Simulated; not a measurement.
Which arrangement of a defect in chalcopyrite ZnGeAs2 is lowest?

Calculated with an electronic-structure code (density functional theory, PAW, plane waves); no spin–orbit coupling unless a column names it. Supercell Zn14B2Ge16As32, charge 0, a = 11.309 Å, b = 11.309 Å, c = 11.184 Å, α = 90.00°, β = 90.00°, γ = 90.01°, the single k point (¼, ¼, ¼) without its symmetry partners. All starts hold the same atoms, so total energies compare directly. Each was relaxed with PBEsol in a fixed cell.

Starts (places in fractions of the cell):
- start 1: B started on a Zn site and B started on a Zn site, 6.87 Å apart on the ideal sites at (0.500, 0.250, 0.250; 0.250, 0.000, 0.750)
- start 2: B started on a Zn site and B started on a Zn site, 3.98 Å apart on the ideal sites at (0.500, 0.250, 0.250; 0.500, 0.000, 0.000)
- start 3: B started on a Zn site and B started on a Zn site, 8.00 Å apart on the ideal sites at (0.500, 0.250, 0.250; 0.000, 0.750, 0.250)
- start 4: B started on a Zn site and B started on a Zn site, 5.65 Å apart on the ideal sites at (0.500, 0.250, 0.250; 0.000, 0.250, 0.250)

**Question.** Which start is likely to end lowest, and by about how much?

**Answer.** PBEsol: start 1, by 0.18 eV over the next.

| start | PBEsol energy above the lowest (eV) | moment (μB; PBEsol) | nearest atoms at the end (Å) |
| --- | --- | --- | --- |
| start 1 | 0.00 | 0 (no spin) | As 2.13, As 2.13, As 2.14, As 2.21 |
| start 2 | 0.38 | 0 (no spin) | As 2.12, As 2.12, As 2.21, As 2.27 |
| start 3 | 0.18 | 0 (no spin) | As 2.11, As 2.12, As 2.17, As 2.26 |
| start 4 | 0.19 | 0 (no spin) | As 2.13, As 2.14, As 2.15, As 2.20 |

By PBEsol the Boltzmann weight of the second against the lowest is about 0.1 at 1000 K, before site counts and vibrations. In start 4 the two lie half a cell apart, so each meets a partner on both sides. By PBEsol, against the pair started farthest apart (start 3), the nearest (start 2) lies 0.20 eV higher, and the lowest (start 1) binds by 0.18 eV; the far pair isn't yet free of its partner and images. Two or more spare electrons ran without spin, so states with unpaired spins weren't tried; where they sit decides much of these differences.

Nearest atoms count from the first placed atom, else from the first vacant site. Each end is a point of small forces, not tested as a minimum, and a lower structure may exist that no start reached.

Run times: 4 timed runs behind this (PBEsol relaxation; inputs of 64 atoms) took 8.7 to 12 s of wall time each, on one NVIDIA GB300 GPU, with 8 threads of Arm Neoverse V2. Launch command: `dft run in.yaml --threads 8 --pin off --max-ram 118750MiB --runs-dir r --events-out ev --progress --plain --backend cuda --devices 0,`. The hosts were shared with other jobs. The program was a development build.
